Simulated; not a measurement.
# In2GeO4: competing structures

Level of theory: DFT PBE, scalar-relativistic, plane waves, PAW. Settings: cutoff 420 eV, Γ-centred meshes spaced at most about 0.3 Å⁻¹, and about 0.25 Å⁻¹ or finer for metals (2π included), Gaussian smearing. No spin polarisation.

The zero of energy is the elements' standard structures at the same level (O₂ as a molecule); no fitted shifts are applied.

Temperature and zero-point effects are left out. Larger cells and other orderings weren't all tried, so the list isn't exhaustive. For metals, differences of a few meV/atom aren't resolved. Kohn–Sham gaps at this level usually fall short of measured ones. The zero gap of I-42m, Cmcm may come from the functional, which often closes small gaps.

Invented guesses were relaxed alike, and ends that match in structure were merged. ΔE counts from the first row. Coordination counts O atoms around Ge and In (those within 1.25 times the shortest such distance or 1.15 times the sum of covalent radii; a plus sign parts nearer from farther groups; the shortest distance is added where it is long for a bond; a slash parts the counts of unlike sites).

```tsv
#	reached from	type and space group	atoms	Å³/atom	coordination	ΔE (meV/atom)	gap on mesh (eV)
1	a cell proposed by chemical analogy	P6_3 (No. 173)	14	19.5	In 3 from 2.5 Å/4, Ge 4	0	1.90
2	a cell proposed by chemical analogy	spinel, Fd-3m (No. 227)	14	14.5	In 6, Ge 4 from 2.2 Å	14	1.95
3	random cell	P4mm (No. 99)	7	14.4	In 4/8, Ge 4	50	0.27
4	Cu2HgI4 type (I-42m)	I-42m (No. 121)	7	18.2	In 4, Ge 4	70	0.00
5	a cell proposed by chemical analogy	Cmcm (No. 63)	14	14.6	In 2+4/2+4 from 2.5 Å, Ge 4	78	0.00
6	a cell proposed by chemical analogy	Imma (No. 74)	14	14.4	In 4/6, Ge 6 from 2.3 Å	87	0.41
```

The lowest: Space group P6_3 (No. 173), hexagonal, a = 5.570 Å, c = 10.137 Å. In on its first site is surrounded by 4 O at 2.02–2.09 Å; In on its second site has 3 O at 2.52 Å; around Ge lie 4 O at 1.75–1.78 Å; O on a site of symmetry 1 is surrounded by 1 Ge at 1.78 Å, 1 In at 2.09 Å and 1 In at 2.52 Å; O on a site of symmetry 3 has 1 Ge at 1.75 Å and 1 In at 2.02 Å. Its energy over the elements is −1.325 eV/atom. Whether it is stable depends on the other phases of the system, which aren't compared here. An observed structure of this formula, if there is one, may be missing.

Space group P6_3 (No. 173). a = 5.570 Å, b = 5.570 Å, c = 10.137 Å, α = 90.00°, β = 90.00°, γ = 120.00°
```tsv
atom	site	symmetry	x	y	z
In	2b	3..	0.6667	0.3333	0.5470
In	2a	3..	0.0000	0.0000	0.8139
Ge	2b	3..	0.3333	0.6667	0.4189
O	6c	1	0.6389	0.9705	0.4730
O	2b	3..	0.3333	0.6667	0.2462
```

The second: Space group Fd-3m (No. 227), cubic, a = 9.332 Å. In has 6 O at 2.23 Å; Ge has 4 O at 2.21 Å; O has 1 Ge at 2.21 Å and 3 In at 2.23 Å. Counting O atoms around Ge and In, the first has In 3 from 2.5 Å/4, Ge 4 and the second has In 6, Ge 4 from 2.2 Å. Cells relaxed within their symmetry can be saddle points. Some types were kept out of the candidates beforehand, so the set may lack a known form.
